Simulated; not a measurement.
All numbers below come from DFT PBE, scalar-relativistic, plane waves, PAW. All cells share a 420 eV cutoff and Γ-centred k meshes spaced about 0.3 Å⁻¹ or finer (0.25 for metals, 2π included). No spin polarisation in the final relaxations.

All energies are static (0 K, no zero-point motion). All come from trial cells, and lower structures may exist.

Question: Which of these relaxed structures of LuIn2SiAu2 is the lowest in energy?
A.

```
CELL_PARAMETERS angstrom
4.13823 0.00000 0.00000
0.00000 4.13823 0.00000
0.00000 0.00000 7.55599
ATOMIC_POSITIONS crystal
Lu 0.50000 0.50000 0.00000
In 0.50000 0.00000 0.35705
In 0.00000 0.50000 0.64295
Si 0.00000 0.00000 0.00000
Au 0.50000 0.00000 0.72956
Au 0.00000 0.50000 0.27044
```

B.

```
CELL_PARAMETERS angstrom
4.51425 0.00000 0.00000
0.00000 4.51425 0.00000
0.00000 0.00000 6.86581
ATOMIC_POSITIONS crystal
Lu 0.00000 0.00000 0.00000
In 0.50000 0.50000 0.50000
In 0.00000 0.00000 0.50000
Si 0.50000 0.50000 0.00000
Au 0.50000 0.00000 0.76455
Au 0.00000 0.50000 0.23545
```

C.

```
CELL_PARAMETERS angstrom
2.12907 1.22922 9.60465
-2.12907 1.22922 9.60465
0.00000 -2.45843 9.60465
ATOMIC_POSITIONS crystal
Lu 0.24692 0.24692 0.24692
In 0.73277 0.73277 0.73277
In 0.13298 0.13298 0.13298
Si 0.63942 0.63942 0.63942
Au 0.97485 0.97485 0.97485
Au 0.52300 0.52300 0.52300
```

D.

```
CELL_PARAMETERS angstrom
4.91945 0.00000 0.00000
-2.45972 4.26037 0.00000
0.00000 0.00000 5.96645
ATOMIC_POSITIONS crystal
Lu 0.00000 0.00000 0.50000
In 0.33333 0.66667 0.78399
In 0.66667 0.33333 0.21601
Si 0.00000 0.00000 0.00000
Au 0.33333 0.66667 0.28236
Au 0.66667 0.33333 0.71764
```

Answer: A. It has space group P-4m2 (No. 115); the next, B, with space group P-4m2 (No. 115), lies 31 meV/atom higher. Counting Au, In or Lu atoms around Si (for each partner element, those within 1.25 times its shortest distance or 1.15 times the sum of covalent radii, where it is the nearest in units of that sum or under 1.3; a plus sign parts groups by distance over the sum of covalent radii), the lowest has Si 4+4 and the next has Si 8.

These runs have no spin–orbit coupling, which can matter for Au. A magnetic state wasn't ruled out in cells without spin, among them P-4m2 at 21.6 Å³/atom, P-4m2 at 23.3 Å³/atom, R3m, P-3m1. Cells relaxed within their symmetry can be saddle points. Some structure types and database cells were kept out of the candidates from the start, so a known form may be missing.

Time and hardware: 8 of the runs behind this (PBE cell relaxation; inputs of 6 atoms) took 23 s to 8.3 min of wall time each (median 65 s), on one thread of AMD EPYC 9R45 (Zen 5). Launch command: `dft run input.yaml --threads 1 --pin off --max-ram 2560MiB --backend cpu --events-out ev --progress --plain --runs-dir out`. The hosts were shared, so the times are rough. The program was a development build.
